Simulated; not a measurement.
This is a relaxation of cell and atoms with the program on Bi4SeSO4 on the sites of the oxychalcogenide structure (relaxed group C2/m); the level of theory is r2SCAN+rVV10. The starting cell comes from a relaxation with PBE-D3(BJ).

```yaml
crystal:
  lattice:
    - [6.3278151602, -1.9316511178, 0.0009871071]
    - [6.3278151602, 1.9316511178, 0.0009871071]
    - [-2.3191791399, 0.0, 7.3685660276]
  atoms:
    - { symbol: Bi, position: [0.3578608769, 0.3578608769, 0.1745211941] }
    - { symbol: Bi, position: [0.6452645435, 0.6452645435, 0.3214163896] }
    - { symbol: S, position: [0.0, 0.0, 0.0] }
    - { symbol: O, position: [0.7513614505, 0.7513614505, 0.1245696481] }
    - { symbol: O, position: [0.251347416, 0.251347416, 0.3747822214] }
    - { symbol: Bi, position: [0.3547354565, 0.3547354565, 0.6785836104] }
    - { symbol: Bi, position: [0.6421391231, 0.6421391231, 0.8254788059] }
    - { symbol: Se, position: [0.0, 0.0, 0.5] }
    - { symbol: O, position: [0.748652584, 0.748652584, 0.6252177786] }
    - { symbol: O, position: [0.2486385495, 0.2486385495, 0.8754303519] }
kpoints:
  mp_grid: { grid: [6, 6, 4] }
hamiltonian:
  xc: r2scan
  dispersion: rvv10
scf:
  occupations: { method: fermi_dirac, width: 0.02 }
relax:
  f_tol: 0.005
  cell: {}
```

The trajectory has 5 recorded frames, each with positions in Å and forces in eV/Å. The last, and any step after a large change of cell, is solved on a basis re-selected at its cell; pressure is positive in compression.

Step 1: energy 0.0 meV/atom from step 1, largest force component 0.418 eV/Å, pressure -1.47 GPa
```xyz
10
Lattice="6.3278 -1.9317 0.0010 6.3278 1.9317 0.0010 -2.3192 0.0000 7.3686" Properties=species:S:1:pos:R:3:forces:R:3 pbc="T T T"
Bi    4.1242    0.0000    1.2867   -0.4179    0.0000   -0.1303
Bi    7.4208    0.0000    2.3697    0.4150    0.0000    0.1466
S     0.0000    0.0000    0.0000    0.0000    0.0000    0.0000
O     9.2201    0.0000    0.9194   -0.0081    0.0000   -0.0087
O     2.3118    0.0000    2.7621   -0.0142    0.0000    0.0054
Bi    2.9156    0.0000    5.0009   -0.4150    0.0000   -0.1466
Bi    6.2122    0.0000    6.0839    0.4179    0.0000    0.1303
Se   -1.1596    0.0000    3.6843    0.0000    0.0000    0.0000
O     8.0247    0.0000    4.6084    0.0142    0.0000   -0.0054
O     1.1164    0.0000    6.4512    0.0081    0.0000    0.0087
```

Question: How does the relaxation go on, and where does it end?

Answer:
Step 2 (rejected): energy +3.0 meV/atom from step 1, largest force component 0.694 eV/Å, pressure +1.14 GPa
```xyz
10
Lattice="6.3623 -1.9247 0.0211 6.3623 1.9247 0.0211 -2.3084 0.0000 7.3435" Properties=species:S:1:pos:R:3:forces:R:3 pbc="T T T"
Bi    4.0995    0.0000    1.2823    0.6838    0.0000    0.2153
Bi    7.5164    0.0000    2.4058   -0.6937    0.0000   -0.2163
S     0.0000    0.0000    0.0000    0.0000    0.0000    0.0000
O     9.2715    0.0000    0.9464    0.0065    0.0000   -0.0034
O     2.3312    0.0000    2.7632    0.0071    0.0000   -0.0001
Bi    2.8997    0.0000    4.9798    0.6937    0.0000    0.2163
Bi    6.3166    0.0000    6.1032   -0.6838    0.0000   -0.2153
Se   -1.1542    0.0000    3.6717    0.0000    0.0000    0.0000
O     8.0849    0.0000    4.6224   -0.0071    0.0000    0.0001
O     1.1446    0.0000    6.4392   -0.0065    0.0000    0.0034
```

Step 3: energy -2.0 meV/atom from step 1, largest force component 0.011 eV/Å, pressure -0.11 GPa
```xyz
10
Lattice="6.3213 -1.9275 0.0044 6.3213 1.9275 0.0044 -2.3128 0.0000 7.3531" Properties=species:S:1:pos:R:3:forces:R:3 pbc="T T T"
Bi    4.1033    0.0000    1.2825   -0.0049    0.0000   -0.0106
Bi    7.4287    0.0000    2.3758    0.0015    0.0000    0.0013
S     0.0000    0.0000    0.0000    0.0000    0.0000    0.0000
O     9.2095    0.0000    0.9225    0.0006    0.0000   -0.0047
O     2.3090    0.0000    2.7585   -0.0009    0.0000    0.0010
Bi    2.9012    0.0000    4.9862   -0.0015    0.0000   -0.0013
Bi    6.2265    0.0000    6.0795    0.0049    0.0000    0.0106
Se   -1.1564    0.0000    3.6766    0.0000    0.0000    0.0000
O     8.0208    0.0000    4.6035    0.0009    0.0000   -0.0010
O     1.1203    0.0000    6.4395   -0.0006    0.0000    0.0047
```

Step 4: energy -2.0 meV/atom from step 1, largest force component 0.005 eV/Å, pressure -0.01 GPa
```xyz
10
Lattice="6.3247 -1.9261 0.0069 6.3247 1.9261 0.0069 -2.3112 0.0000 7.3478" Properties=species:S:1:pos:R:3:forces:R:3 pbc="T T T"
Bi    4.1061    0.0000    1.2830    0.0009    0.0000   -0.0047
Bi    7.4333    0.0000    2.3773   -0.0030    0.0000    0.0017
S     0.0000    0.0000    0.0000    0.0000    0.0000    0.0000
O     9.2148    0.0000    0.9256    0.0012    0.0000   -0.0044
O     2.3113    0.0000    2.7577   -0.0004    0.0000    0.0014
Bi    2.9050    0.0000    4.9844    0.0030    0.0000   -0.0017
Bi    6.2322    0.0000    6.0786   -0.0009    0.0000    0.0047
Se   -1.1556    0.0000    3.6739    0.0000    0.0000    0.0000
O     8.0269    0.0000    4.6039    0.0004    0.0000   -0.0014
O     1.1235    0.0000    6.4361   -0.0012    0.0000    0.0044
```

Step 5: energy -2.0 meV/atom from step 1, largest force component 0.005 eV/Å, pressure 0.00 GPa
```xyz
10
Lattice="6.3247 -1.9261 0.0069 6.3247 1.9261 0.0069 -2.3112 0.0000 7.3478" Properties=species:S:1:pos:R:3:forces:R:3 pbc="T T T"
Bi    4.1061    0.0000    1.2830    0.0010    0.0000   -0.0047
Bi    7.4333    0.0000    2.3773   -0.0031    0.0000    0.0016
S     0.0000    0.0000    0.0000    0.0000    0.0000    0.0000
O     9.2148    0.0000    0.9256    0.0012    0.0000   -0.0044
O     2.3113    0.0000    2.7577   -0.0004    0.0000    0.0014
Bi    2.9050    0.0000    4.9844    0.0031    0.0000   -0.0016
Bi    6.2322    0.0000    6.0786   -0.0010    0.0000    0.0047
Se   -1.1556    0.0000    3.6739    0.0000    0.0000    0.0000
O     8.0269    0.0000    4.6039    0.0004    0.0000   -0.0014
O     1.1235    0.0000    6.4361   -0.0012    0.0000    0.0044
```

In 4 steps the volume changed by -0.6 %; between the first SCF and the last, each on a basis chosen for its cell, the energy fell by 2.0 meV an atom. At the end: it is monoclinic, C2/m (No. 12); conventional cell a = 12.649 Å, b = 3.852 Å, c = 7.703 Å, β = 107.4°, 17.91 Å³ an atom. Bi is surrounded by 4 O at 2.30–2.32 Å and 2 S at 3.20 Å and 2 Se at 3.25 Å; Bi is surrounded by 4 O at 2.30 Å and 2 Se at 3.25 Å and 2 S at 3.25 Å; S is surrounded by 8 Bi at 3.20–3.25 Å; O is surrounded by 4 Bi at 2.30–2.31 Å; O is surrounded by 4 Bi at 2.30–2.32 Å; Se is surrounded by 8 Bi at 3.25 Å.

Command: `dft run input.yaml --threads 2 --pin off --max-ram 18432MiB --backend cpu --events-out ev --progress --plain --runs-dir out`. It took 2.8 min on 2 threads of AMD EPYC 7R13 Processor (Zen 3) (shared host); peak host memory 1.8 GiB.

The cell comes from a prototype generator: it can be a known phase or a hypothetical one. Spin polarisation is off.
